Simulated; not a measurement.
**Which arrangement of a defect in cubic perovskite CsCaF3 is lowest?**

Calculated with an electronic-structure code (density functional theory, PAW, plane waves); no spin–orbit coupling unless a column names it. Supercell Cs6Ge2Ca8F24, charge 0, a = 8.989 Å, b = 8.989 Å, c = 8.989 Å, α = 90.00°, β = 90.00°, γ = 90.00°, the single k point (¼, ¼, ¼). All starts hold the same atoms, so total energies compare directly. Each was relaxed with PBEsol in a fixed cell; other functionals are single points on PBEsol atoms.

Starts (places in fractions of the cell):
- start 1: Ge started on a Cs site and Ge started on a Cs site, 6.36 Å apart at the start at (0.500, 0.500, 0.500; 0.000, 0.000, 0.500)
- start 2: Ge started on a Cs site and Ge started on a Cs site, 7.78 Å apart at the start at (0.500, 0.500, 0.500; 0.000, 0.000, 0.000)
- start 3: Ge started on a Cs site and Ge started on a Cs site, 4.49 Å apart at the start at (0.500, 0.500, 0.500; 0.000, 0.500, 0.500)

Problem. Which start is likely to end lowest, and by about how much?

Solution. PBEsol: start 3, by 1.02 eV over the next; r²SCAN: start 3, by 0.71 eV over the next; HSE06: start 3, by 0.77 eV over the next.

```
  start  PBEsol energy above the lowest (eV)  r²SCAN energy above the lowest (eV)  HSE06 energy above the lowest (eV)  moment (μB, PBEsol)     nearest atoms at the end (Å)
start 1                                 1.02                                 0.71                                0.77                  2.0   F 2.04, F 2.05, F 2.58, F 3.18
start 2                                 1.33                                 1.02                                1.05                  2.0   F 2.03, F 2.06, F 2.80, F 3.18
start 3                                 0.00                                 0.00                                0.00          0 (no spin)  F 2.03, F 2.14, Ge 2.59, F 2.90
```

The functionals agree on the lowest. By HSE06 the Boltzmann weight of the second against the lowest is about 0.0001 at 1000 K, before site counts and vibrations. In start 3 an atom moved over 1.2 Å, so the end is another structure than the start's name says. Start 3 ran without spin and the others with it, so the order mixes two treatments.

Nearest atoms count from the first placed atom, else from the first vacant site. Each end is a point of small forces, not tested as a minimum, and a lower structure may exist that no start reached. The ideal cubic host may itself distort, and open points of one kind can be equal by symmetry.

Wall time of the runs with 40 atoms in the input: r2SCAN single point (3 runs), 3.9 to 4.3 s each; PBEsol relaxation (3 runs), 9.2 to 20 s each; HSE06 single point (3 runs), 14 to 15 s each. They ran on one NVIDIA GB200 or GB300 GPU, with 8 threads of Arm Neoverse V2. Launch command of the longest: `dft run in.yaml --threads 8 --pin off --max-ram 118750MiB --runs-dir r --events-out ev --progress --plain --backend cuda --devices 0,`. The times give a sense of scale, and aren't a controlled comparison. The machines were shared, so the times are rough. The program was a development build.
